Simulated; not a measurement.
The elements of this relaxed trial crystal are hidden behind letters.

```
lattice vectors (Å)
   2.8783    0.0000    0.0000
  -1.4392    2.4927    0.0000
   0.0000    0.0000   13.7281
fractional positions
X 0.6667 0.3333 0.5984
X 0.6667 0.3333 0.4016
X 0.6667 0.3333 0.7935
X 0.6667 0.3333 0.2065
X 0.6667 0.3333 0.0000
Z 0.0000 0.0000 0.6997
Z 0.0000 0.0000 0.3003
Z 0.0000 0.0000 0.5000
Q 0.0000 0.0000 0.8997
Q 0.0000 0.0000 0.1003
```

The calculation used DFT PBE, scalar-relativistic, plane waves, PAW. The final run on the 10-atom cell used 420 eV, a Γ-centred 18×18×4 mesh, 0.10 eV smearing and collinear spin.

* Space group: P-6m2 (No. 187)
* Conventional cell: a = 2.878 Å, c = 13.728 Å
* Volume per atom: 9.85 Å³
* Density: 5.28 g/cm³
* Energy over the elements: −1.82 eV/atom
* Gap on the 18×18×4 mesh of the 10-atom cell: 0 eV (a metal)
* Net moment per atom: 0.20 μB

Energies are uncorrected and count from the elements' standard states at the same level.

Q: X is a d-block element of period 4, Z is a p-block element of period 2 and Q is a p-block element of period 2. Which elements are they?

A: X = Ti, Z = N, Q = O, so the formula is Ti5N3O2. Density times volume gives a mean mass of 5.28 × 9.85/1.6605 = 31.3 u per atom, and this set has 31.3 u. Ti on a site of symmetry 3m is surrounded by 6 N at 2.14–2.17 Å, 2 Ti at 2.68–2.70 Å and 6 Ti at 2.88 Å; N on a site of symmetry 3m is surrounded by 6 Ti at 2.10–2.17 Å; O has 6 Ti at 2.16–2.21 Å; 3 more sites not described. Other sets within the hints have nearly the same mass, so mass alone doesn't settle it; this one was computed.

Another magnetic order may lie lower. A structure relaxed within its symmetry needn't be a true minimum.

Wall times with 10 atoms in the input, where recorded: PBE single point, 33 s; PBE cell relaxation (3 runs), 4.1 to 20 min each. They ran on one thread of Intel Xeon at 2.5 GHz (Skylake/Cascade Lake). Launch command: `dft run input.yaml --threads 1 --pin off --max-ram 2560MiB --backend cpu --events-out ev --progress --plain --runs-dir out`. Each time covers all that its run computed. The hosts were shared with other jobs. The program was a development build.
